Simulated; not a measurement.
Molecular dynamics on a 2×2×1 supercell (16 atoms) of In2SbN (ordering on wurtzite), relaxed with r2SCAN. Forces come from PBEsol: constant energy and volume (NVE), velocities drawn at 1000 K, steps of 1.5 fs. Spin polarisation is off, nuclei are classical, and the run is far too short for thermal averages. The structure comes from a prototype and may be hypothetical.

```yaml
crystal:
  lattice:
    - [7.8454487352, 0.0, 0.0]
    - [-3.9227243676, 6.7943579088, 0.0]
    - [0.0, 0.0, 7.179670452]
  atoms:
    - { symbol: "N", position: [0.3333333333, 0.1666666667, 0.0005517348] }
    - { symbol: Sb, position: [0.1666666667, 0.3333333333, 0.478877857] }
    - { symbol: In, position: [0.3333333333, 0.1666666667, 0.7006669618] }
    - { symbol: In, position: [0.1666666667, 0.3333333333, 0.0699034464] }
    - { symbol: "N", position: [0.3333333333, 0.6666666667, 0.0005517348] }
    - { symbol: Sb, position: [0.1666666667, 0.8333333333, 0.478877857] }
    - { symbol: In, position: [0.3333333333, 0.6666666667, 0.7006669618] }
    - { symbol: In, position: [0.1666666667, 0.8333333333, 0.0699034464] }
    - { symbol: "N", position: [0.8333333333, 0.1666666667, 0.0005517348] }
    - { symbol: Sb, position: [0.6666666667, 0.3333333333, 0.478877857] }
    - { symbol: In, position: [0.8333333333, 0.1666666667, 0.7006669618] }
    - { symbol: In, position: [0.6666666667, 0.3333333333, 0.0699034464] }
    - { symbol: "N", position: [0.8333333333, 0.6666666667, 0.0005517348] }
    - { symbol: Sb, position: [0.6666666667, 0.8333333333, 0.478877857] }
    - { symbol: In, position: [0.8333333333, 0.6666666667, 0.7006669618] }
    - { symbol: In, position: [0.6666666667, 0.8333333333, 0.0699034464] }
kpoints:
  mp_grid: { grid: [3, 3, 2] }
hamiltonian:
  xc: pbesol
scf:
  occupations: { method: fermi_dirac, width: 0.086 }
md:
  ensemble: nve
  temperature: 1000
  timestep: 1.5
  n_steps: 30
  initial_velocities: maxwell_boltzmann
  seed: 5413
```

Command: `dft run input.yaml --threads 4 --pin off --max-ram 3686MiB --backend cpu --events-out ev --progress --plain --runs-dir out`.

Question: What wall time did it need on 4 threads of Arm Neoverse V1 (shared host), and what peak of host memory did it reach?

Answer: About 4.8 min, with a peak of 1.4 GiB.

| step | t (fs) | T (K) | free energy F from step 0 (meV/atom) | kinetic energy (meV/atom) | largest force (eV/Å) |
| --- | --- | --- | --- | --- | --- |
| 0 | 0 | 1000 | 0.0 | 121.2 | 0.07 |
| 1 | 1.5 | 996 | 0.5 | 120.7 | 0.24 |
| 2 | 3 | 983 | 2.0 | 119.1 | 0.42 |
| 3 | 4.5 | 963 | 4.5 | 116.7 | 0.59 |
| 4 | 6 | 937 | 7.7 | 113.5 | 0.74 |
| 5 | 7.5 | 905 | 11.5 | 109.7 | 0.89 |
| 6 | 9 | 870 | 15.8 | 105.4 | 1.05 |
| 7 | 10.5 | 832 | 20.5 | 100.8 | 1.19 |
| 8 | 12 | 792 | 25.2 | 96.0 | 1.33 |
| 9 | 13.5 | 753 | 30.0 | 91.3 | 1.44 |
| 10 | 15 | 716 | 34.5 | 86.8 | 1.54 |
| 11 | 16.5 | 681 | 38.8 | 82.5 | 1.62 |
| 12 | 18 | 649 | 42.6 | 78.6 | 1.68 |
| 13 | 19.5 | 621 | 46.1 | 75.2 | 1.71 |
| 14 | 21 | 597 | 49.0 | 72.3 | 1.72 |
| 15 | 22.5 | 577 | 51.4 | 69.9 | 1.70 |
| 16 | 24 | 561 | 53.3 | 68.0 | 1.73 |
| 17 | 25.5 | 549 | 54.8 | 66.5 | 1.77 |
| 18 | 27 | 540 | 55.9 | 65.4 | 1.79 |
| 19 | 28.5 | 533 | 56.6 | 64.6 | 1.81 |
| 20 | 30 | 529 | 57.1 | 64.2 | 1.81 |
| 21 | 31.5 | 527 | 57.4 | 63.9 | 1.80 |
| 22 | 33 | 525 | 57.6 | 63.7 | 1.78 |
| 23 | 34.5 | 524 | 57.7 | 63.5 | 1.75 |
| 24 | 36 | 523 | 57.9 | 63.4 | 1.74 |
| 25 | 37.5 | 521 | 58.1 | 63.1 | 1.75 |
| 26 | 39 | 518 | 58.5 | 62.7 | 1.76 |
| 27 | 40.5 | 513 | 59.1 | 62.2 | 1.77 |
| 28 | 42 | 507 | 59.8 | 61.5 | 1.77 |
| 29 | 43.5 | 500 | 60.7 | 60.6 | 1.76 |
| 30 | 45 | 491 | 61.7 | 59.5 | 1.75 |

The temperature goes from 1000 K to 491 K in 45 fs. The atoms start on their lattice sites with kinetic energy alone, so much of it first passes into potential energy. The conserved energy stays within 0.10 meV an atom. By the last step the atoms have moved 0.17 Å in the root mean square, the drift of the whole cell taken out, 0.30 Å at most.

Positions (Å) and forces (eV/Å) at step 30:
```
N    1.908   1.029   0.096     0.242   0.038  -0.469
Sb   0.112   2.396   3.486    -0.379  -0.459  -0.573
In   1.993   1.238   5.087    -0.241  -1.031   0.083
In   0.056   2.175   0.365    -0.407   0.516   0.797
N   -0.019   4.797   0.135    -0.266  -0.985  -0.493
Sb  -1.994   5.540   3.625     1.095   1.008  -0.924
In   0.075   4.477   5.174     0.051   0.816  -0.057
In  -2.073   5.596   0.446    -0.092  -0.065   0.479
N    5.941   1.097   0.028    -0.325   0.266  -0.072
Sb   3.908   2.213   3.486     0.725  -0.016  -0.457
In   6.028   1.093   5.061    -0.162   1.218   0.089
In   3.829   2.164   0.435     0.431   0.303   0.369
N    3.832   4.415  -0.122     0.002   0.292   0.506
Sb   1.942   5.860   3.428    -0.609  -1.110  -0.791
In   3.819   4.561   4.911    -0.651  -0.567   0.737
In   1.928   5.706   0.347     0.586  -0.223   0.778
```
